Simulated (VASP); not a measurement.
**TiAs: equation of state with PBE**

The system is TiAs.

```
CELL_PARAMETERS angstrom
0.00000 2.88157 2.88157
2.88157 0.00000 2.88157
2.88157 2.88157 0.00000
ATOMIC_POSITIONS crystal
Ti 0.00000 0.00000 0.00000
As 0.75000 0.75000 0.75000
```

The cell was built by a generator and needn't be a form met in nature.

```
Program             : VASP 6.6.1
Task                : equation of state
Functional          : PBE
Potentials or basis : VASP PAW PBE potentials, release 64 (Ti_sv, As)
Cutoff              : 520 eV
k mesh              : 8 × 8 × 8
Occupations         : fermi-dirac, width 0.05 eV
Spin                : no spin polarisation
```

```
Equilibrium volume                      : 24.00 Å³/atom
Bulk modulus                            : 74 GPa
Pressure derivative of the bulk modulus : 4.1
```

Energy against volume, from the lowest point:
| volume (Å³/atom) | energy (meV/atom) |
| --- | --- |
| 22.491 | 24.24 |
| 22.970 | 10.88 |
| 23.448 | 2.98 |
| 23.927 | 0.00 |
| 24.405 | 1.48 |
| 24.884 | 6.99 |
| 25.363 | 16.14 |

All runs of the series together: 4.4 min on 1 thread of AMD EPYC 7R43 64-Core Processor (Zen 3), on a shared host.
